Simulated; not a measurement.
# IrP2 (CdI2 type): other levels of theory at one geometry

One table from this session's results is given with a row withheld; the runs are named, their logs left out.

Computed with an electronic-structure code (DFT at several levels, plane waves, PAW, unless a step's input says otherwise).

3 further runs of the same task are left out: 2 that didn't finish, 1 set aside as unsound or not needed.

## The system as given

Symmetry: P-3m1, No. 164, trigonal system. Conventional cell: a = 3.314 Å, b = 3.314 Å, c = 4.746 Å, α = 90.00°, β = 90.00°, γ = 120.00°. Around Ir (site symmetry -3m) lie 6 P at 2.42 Å. P (site symmetry 3m) has 3 Ir at 2.42 Å and 3 P at 2.61 Å as nearest neighbours.

Coordinates:

```xyz
3
Lattice="3.3140 0.0000 0.0000 -1.6570 2.8700 0.0000 0.0000 0.0000 4.7461" Properties=species:S:1:pos:R:3 pbc="T T T"
Ir    0.0000    0.0000    0.0000
P     0.0000    1.9133    1.4846
P     1.6570    0.9567    3.2615
```

An earlier run at PBE left this cell at 15.047 Å³/atom and 0.01 GPa (12×12×8 mesh), metallic.

Levels to run: PBE+SOC; r²SCAN; PBEsol; LDA. Hardware: 2 threads of Arm Neoverse V2, shared host.

The first run:

File input.yaml:

```yaml
crystal:
  lattice:
    - [3.314017076, 0.0, 0.0]
    - [-1.657008538, 2.8700229764, 0.0]
    - [0.0, 0.0, 4.7461021782]
  atoms:
    - { symbol: Ir, position: [0.0, 0.0, 0.0] }
    - { symbol: P, position: [0.3333333333, 0.6666666667, 0.3127984508] }
    - { symbol: P, position: [0.6666666667, 0.3333333333, 0.6872015492] }
basis:
  ecutwfc: 420
  ecutrho_ratio: 4
kpoints:
  mp_grid: { grid: [12, 12, 8] }
hamiltonian:
  xc: pbe
scf:
  occupations: { method: gaussian, width: 0.05 }
output:
  forces: true
  stress: true
  eigenvalues: true
  populations: true
  dos: { projected: true, de: 0.02 }
  write_density: true
  write_potential: true
  elf: true
  volumetric_format: npy
magnetization:
  noncollinear: true
  spin_orbit: true
```

On the command line:

```sh
dft run input.yaml --threads 2 --pin off --max-ram 2662MiB --backend cpu --events-out ev --progress --plain --runs-dir out
```

Steps of the session up to this table: PBE+SOC; r²SCAN; PBEsol; LDA.

One of the session's tables, all rows but one given; the rest of the session is left out.

```
  level  pressure (GPa)
    PBE             0.0
    LDA               ?
 PBEsol            -5.7
PBE+SOC             0.4
 r²SCAN            -2.4
```

Q: Estimate the row for LDA from the others.

The run gave: pressure (GPa): -8.3. In the column «pressure (GPa)» it is the lowest.

The pressure runs from -8.3 GPa (LDA) to 0.4 GPa (PBE+SOC); a negative pressure means that level wants a smaller cell, a positive one a larger cell. Total energies of different levels have different zeros and can't be compared.

Wall-clock times with 3 atoms in the input: PBEsol single point, 3.3 s; LDA single point, 3.6 s; r2SCAN single point, 9.3 s; PBE single point, 22 s; PBE single point with spin-orbit coupling, 27 s. They ran on 2 threads of Arm Neoverse V2. This isn't a like-for-like benchmark. The machines were shared, so the times are rough. The program was a development build.
